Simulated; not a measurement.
**ZrV3: from a trial structure to a relaxed crystal**

Theory: DFT PBE, scalar-relativistic, plane waves, PAW. Cutoff 420 eV, Γ-centred k mesh, Gaussian smearing, no spin polarisation in the final step.

ZrV3 was placed on the Na3As structure type (P6_3/mmc, No. 194), with Zr in place of As, V in place of Na, at a guessed volume.

```
Zr V
1.0
     4.38032    0.00000    0.00000
    -2.19016    3.79347    0.00000
     0.00000    0.00000    7.65253
Zr V
2 6
Direct
  0.33333 0.66667 0.25000
  0.66667 0.33333 0.75000
  0.00000 0.00000 0.25000
  0.00000 0.00000 0.75000
  0.33333 0.66667 0.58330
  0.66667 0.33333 0.08330
  0.33333 0.66667 0.91670
  0.66667 0.33333 0.41670
```

Cell and atoms relax at zero pressure; the relaxation can't lower the symmetry of the start. After a coarse first stage the cell is made exact in the group found at 0.06 Å.

The zero of energy is the elements' standard structures at the same level; no fitted shifts are applied.

**Question.** What does it relax into?

**Answer.** It keeps P6_3/mmc (No. 194). The result has the Na3As structure. Conventional cell: a = 4.684 Å, c = 7.251 Å. Zr has 5 V at 2.56–2.70 Å and 6 V at 2.91 Å; V on Wyckoff site b (2 atoms of the primitive cell) has 3 Zr at 2.70 Å and 6 V at 2.91 Å; V on Wyckoff site f (4 atoms of the primitive cell) is coordinated by 1 V at 2.13 Å.

```xyz
8
Lattice="4.6844 0.0000 0.0000 -2.3422 4.0568 0.0000 0.0000 0.0000 7.2513" Properties=species:S:1:pos:R:3 pbc="T T T"
Zr    0.0000    2.7046    1.8128
Zr    2.3422    1.3523    5.4385
V     0.0000    0.0000    1.8128
V     0.0000    0.0000    5.4385
V     0.0000    2.7046    4.3719
V     2.3422    1.3523    0.7462
V     0.0000    2.7046    6.5051
V     2.3422    1.3523    2.8794
```

**Question.** What are its volume, energy, density and gap?

**Answer.** The volume per atom is 17.23 Å³. The density is 5.88 g/cm³ and the energy over the elements is 0.66 eV/atom. The gap on the 12×12×6 mesh is 0 eV (a metal).

The final run used a 12×12×6 mesh on its 8-atom cell and 0.10 eV smearing. For metals, differences of a few meV/atom aren't resolved. Symmetry constrained the relaxation, so the result can be a saddle point.

Cost: 4 runs of about 7.4 core-minutes in all, on Arm Neoverse V1 (shared hosts).